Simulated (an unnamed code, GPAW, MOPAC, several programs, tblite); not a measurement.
**BiTeI (Janus 2H monolayer) from semi-empirical methods to plane-wave DFT**

A free-standing Janus 2H monolayer of BiTeI, relaxed with r2SCAN in the unnamed code, was computed with several methods. In-plane lattice: a = 4.277 Å, b = 4.277 Å, γ = 120.0°; thickness between the outer nuclei 4.04 Å. Around Bi lie 3 Te at 3.06 Å and 3 I at 3.33 Å; around Te lie 3 Bi at 3.06 Å; around I lie 3 Bi at 3.33 Å. Values at 0 K without nuclear motion; spin polarisation is off, and the phase may be a hypothetical one.

```cif
data_structure
_symmetry_space_group_name_H-M 'P 1'
_symmetry_Int_Tables_number 1
_cell_length_a 4.2767
_cell_length_b 4.2767
_cell_length_c 31.3166
_cell_angle_alpha 90.000
_cell_angle_beta 90.000
_cell_angle_gamma 120.000
_cell_volume 496.05
loop_
_atom_site_label
_atom_site_type_symbol
_atom_site_fract_x
_atom_site_fract_y
_atom_site_fract_z
_atom_site_occupancy
Bi1 Bi 0.33333 0.66667 0.29189 1
Te1 Te 0.66667 0.33333 0.34971 1
I1 I 0.66667 0.33333 0.22056 1
```
Two periodic directions, a and b.

Gaps and times are for a single point on this cell. Times are rough, from shared hosts (Arm Neoverse V1), and each method has its own mesh and cell size. PM6 (MOPAC): levels, charges or heat of formation failed a check of plausibility, so no values are given. PM6 (MOPAC), PM7 (MOPAC), GFN1-xTB (tblite), GFN2-xTB (tblite) treat a cluster of cells at its zone centre, which samples few k points: where these miss a band edge, the gap comes out too large for that reason alone. Gaps from k meshes are read at a limited set of points (mesh, symmetry points, PBE's band edges), so each method's own least gap may be somewhat smaller. xTB and the PM methods were fitted mostly to molecules, and can miss a solid's gap by electronvolts. Minimal bases can be far off for gaps. GLLB-SC's gap includes the derivative discontinuity. d marks a direct gap, i an indirect one (no mark: not told apart), a dash a value that wasn't computed or didn't pass its checks.

```csv
method,kind,gap (eV),atoms computed,processor time
PM6 (MOPAC),semi-empirical,–,27,
PM7 (MOPAC),semi-empirical,5.97,27,
GFN1-xTB (tblite),tight binding,2.45,27,
GFN2-xTB (tblite),tight binding,2.17,27,
PBE/single zeta (GPAW),small basis,1.73 i,3,
light PBE (260 eV and a coarse mesh),light plane-wave,1.67 i,3,8.3 s
PBE,semilocal,1.65 i,3,41 s
r2SCAN,semilocal,1.86 i,3,92 s
GLLB-SC (GPAW),model potential,2.73,3,
```

Against r2SCAN (1.86 eV) and with closed or daggered gaps left aside, the nearest gap at the points sampled is that of PBE/single zeta (GPAW) (-0.13 eV) and the farthest that of PM7 (MOPAC) (+4.11 eV). r2SCAN is only a yardstick of convenience: semilocal gaps usually lie below measured ones, which GLLB-SC and hybrids aim to mend.

Spin-orbit coupling is left out; in compounds of Pb, Bi, Tl or Hg it can lower a gap by up to about 1 eV, split its edges or invert the bands.
